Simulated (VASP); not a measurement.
Here is a VASP 6.6.1 calculation.

Contents of INCAR:

```
ALGO = Fast
EDIFF = 1E-6
EDIFFG = -0.01
ENCUT = 520
GGA = PE
IBRION = 2
ISIF = 2
ISMEAR = 0
IVDW = 12
LASPH = True
LCHARG = False
LREAL = False
LWAVE = False
NELM = 100
NSW = 40
PREC = Accurate
SIGMA = 0.05
```

KPOINTS

```
k-points
0
Gamma
  1 1 1
```

File POSCAR:

```
H2O
1.0
   10.0000000000      0.0000000000      0.0000000000
    0.0000000000     10.5000000000      0.0000000000
    0.0000000000      0.0000000000     11.0000000000
O H
1 2
Direct
    0.5000000000      0.5000000000      0.5271049545
    0.5000000000      0.5726894286      0.4728950455
    0.5000000000      0.4273105714      0.4728950455
```

Potentials or basis: VASP PAW PBE potentials, release 64 (O, H).

Run with:

```bash
$ cat potpaw_PBE.64/O/POTCAR potpaw_PBE.64/H/POTCAR > POTCAR
$ mpirun -np 1 vasp_std > vasp.out
```

Estimate the dispersion energy per atom.

-0.003 eV.

What does it give for the energy gained by relaxing?

0.2 meV/atom.

Estimate the gap between the frontier levels.

6.16 eV.

Final structure:
```
O H
1.0
    10.00000    0.00000    0.00000
     0.00000   10.50000    0.00000
     0.00000    0.00000   11.00000
O H
1 2
Direct
  0.50000 0.50000 0.52703
  0.50000 0.57317 0.47293
  0.50000 0.42683 0.47293
```

As with any semilocal functional, this PBE gap is likely too small.

Run time: the PBE+D3(BJ) relaxation behind this (3 atoms in its input) took 2.7 min (wall time) on one MPI rank of Intel Xeon 6975P-C (Granite Rapids). The host was shared, so the time is rough.
